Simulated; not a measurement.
The calculation used DFT PBE, scalar-relativistic, plane waves, PAW. Several structures of Cd3Cl2 were relaxed, and the powder pattern of one of them was computed from 10° to 70° in 2θ (λ = 1.5406 Å; lines under 1 % are left out).

Cu Kα1 powder pattern (kinematic, no thermal factors).
```json
{"2θ (°)": "19.67", "relative intensity": "95"}
{"2θ (°)": "20.67", "relative intensity": "45"}
{"2θ (°)": "27.47", "relative intensity": "1"}
{"2θ (°)": "27.78", "relative intensity": "9"}
{"2θ (°)": "28.14", "relative intensity": "6"}
{"2θ (°)": "28.78", "relative intensity": "60"}
{"2θ (°)": "30.94", "relative intensity": "14"}
{"2θ (°)": "31.22", "relative intensity": "27"}
{"2θ (°)": "31.46", "relative intensity": "2"}
{"2θ (°)": "31.88", "relative intensity": "8"}
{"2θ (°)": "34.01", "relative intensity": "100"}
{"2θ (°)": "39.46", "relative intensity": "56"}
{"2θ (°)": "39.73", "relative intensity": "46"}
{"2θ (°)": "39.95", "relative intensity": "47"}
{"2θ (°)": "40.69", "relative intensity": "5"}
{"2θ (°)": "42.06", "relative intensity": "3"}
{"2θ (°)": "42.25", "relative intensity": "19"}
{"2θ (°)": "42.78", "relative intensity": "19"}
{"2θ (°)": "44.67", "relative intensity": "22"}
{"2θ (°)": "44.75", "relative intensity": "6"}
{"2θ (°)": "45.16", "relative intensity": "13"}
{"2θ (°)": "45.16", "relative intensity": "12"}
{"2θ (°)": "49.17", "relative intensity": "4"}
{"2θ (°)": "49.38", "relative intensity": "12"}
{"2θ (°)": "49.76", "relative intensity": "2"}
{"2θ (°)": "51.41", "relative intensity": "2"}
{"2θ (°)": "51.50", "relative intensity": "5"}
{"2θ (°)": "53.24", "relative intensity": "14"}
{"2θ (°)": "53.67", "relative intensity": "8"}
{"2θ (°)": "54.48", "relative intensity": "6"}
{"2θ (°)": "56.70", "relative intensity": "13"}
{"2θ (°)": "57.38", "relative intensity": "6"}
{"2θ (°)": "57.80", "relative intensity": "2"}
{"2θ (°)": "58.14", "relative intensity": "7"}
{"2θ (°)": "58.19", "relative intensity": "3"}
{"2θ (°)": "59.35", "relative intensity": "1"}
{"2θ (°)": "59.37", "relative intensity": "2"}
{"2θ (°)": "59.60", "relative intensity": "19"}
{"2θ (°)": "60.11", "relative intensity": "4"}
{"2θ (°)": "60.36", "relative intensity": "1"}
{"2θ (°)": "60.61", "relative intensity": "9"}
{"2θ (°)": "61.34", "relative intensity": "5"}
{"2θ (°)": "61.66", "relative intensity": "3"}
{"2θ (°)": "64.29", "relative intensity": "2"}
{"2θ (°)": "64.76", "relative intensity": "3"}
{"2θ (°)": "66.16", "relative intensity": "6"}
{"2θ (°)": "66.62", "relative intensity": "9"}
{"2θ (°)": "67.32", "relative intensity": "7"}
{"2θ (°)": "68.78", "relative intensity": "7"}
{"2θ (°)": "69.18", "relative intensity": "3"}
{"2θ (°)": "69.48", "relative intensity": "2"}
{"2θ (°)": "69.85", "relative intensity": "3"}
```

Question: Which structure gives it?
A.

Space group F-43m (No. 216). a = 10.847 Å, b = 10.847 Å, c = 10.847 Å, α = 90.00°, β = 90.00°, γ = 90.00°
| atom | site | symmetry | x | y | z |
| --- | --- | --- | --- | --- | --- |
| Cd | 24g | 2.mm | 0.0531 | 0.2500 | 0.7500 |
| Cl | 16e | .3m | 0.3722 | 0.3722 | 0.1278 |

B.

Space group Cmce (No. 64). a = 6.489 Å, b = 12.673 Å, c = 6.418 Å, α = 90.00°, β = 90.00°, γ = 90.00°
```tsv
atom	site	symmetry	x	y	z
Cd	8e	.2.	0.2500	0.3562	0.2500
Cd	4a	2/m..	0.0000	0.0000	0.0000
Cl	8f	m..	0.0000	0.1831	0.3705
```

C.

Space group C2/m (No. 12). a = 6.439 Å, b = 6.332 Å, c = 7.513 Å, α = 90.00°, β = 95.89°, γ = 90.00°
| atom | site | symmetry | x | y | z |
| --- | --- | --- | --- | --- | --- |
| Cd | 4i | m | 0.6990 | 0.5000 | 0.2203 |
| Cd | 2d | 2/m | 0.0000 | 0.5000 | 0.5000 |
| Cl | 4i | m | 0.2896 | 0.5000 | 0.1375 |

Answer: B. Its strongest line, at 2θ = 34.01°, has d = λ/(2 sin θ) = 2.634 Å and is the (2 2 1) reflection of the conventional Cmce cell with a = 6.489 Å, b = 12.673 Å, c = 6.418 Å. The others have their strongest lines at 28.5° (A); 22.3° (C).

The cells needn't be stable.
